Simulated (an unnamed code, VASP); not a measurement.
# LiO: VASP beside the unnamed code

```
Li O
1.0
     2.59164    0.00000    0.00000
    -1.29582    2.24443    0.00000
     0.00000    0.00000    5.53760
Li O
2 2
Cartesian
  0.0000 0.0000 0.0000
  0.0000 0.0000 2.7688
  0.0000 1.4963 4.1532
  1.2958 0.7481 1.3844
```

Alike in both runs: task relaxation of cell and atoms; functional PBE; k mesh 21 × 21 × 8; occupations gaussian, width 0.1 eV; no spin polarisation.

```csv
,VASP,unnamed code
version,VASP 6.6.1,unnamed code
potentials or method,"VASP PAW PBE potentials, release 64 (Li_sv, O)","scalar-relativistic, plane waves, PAW"
plane-wave cutoff (eV),600,420
valence electrons in the cell,18,18
```

|  | VASP | unnamed code | unnamed code less VASP |
| --- | --- | --- | --- |
| gap on the k mesh at the Fermi level, each at its own relaxed structure (eV) | none | none | - |
| relaxed volume (Å³/atom) | 7.98 | 8.03 | +0.053 |
| relaxed cell length with the largest relative difference (Å) | 5.520 | 5.533 | +0.0133 |

A gap of «none» marks a metal or a gap that the smearing closes.

Caveats: the cutoff is under 1.25 times the usual one of these potentials, so pressure, stress and relaxed cells hold a basis-set (Pulay) error (VASP).

Run times:

|  | VASP | unnamed code |
| --- | --- | --- |
| wall time | not given | 12 s |
| run on | 1 core | 1 thread |
| processor | Intel Xeon Platinum 8488C (Sapphire Rapids) | Intel Xeon 6975P-C (Granite Rapids) |
| launch command | `mpirun -np 1 vasp_std > vasp.out` | `dft run input.yaml --threads 1 --pin off --max-ram 2048MiB --backend cpu --events-out ev --progress --plain --runs-dir out` |

Each run was timed once on a host shared with other jobs, which can slow it. The unnamed code's time covers its whole relaxation, of 4 steps. The unnamed code was a development build. These times show the scale of the cost.
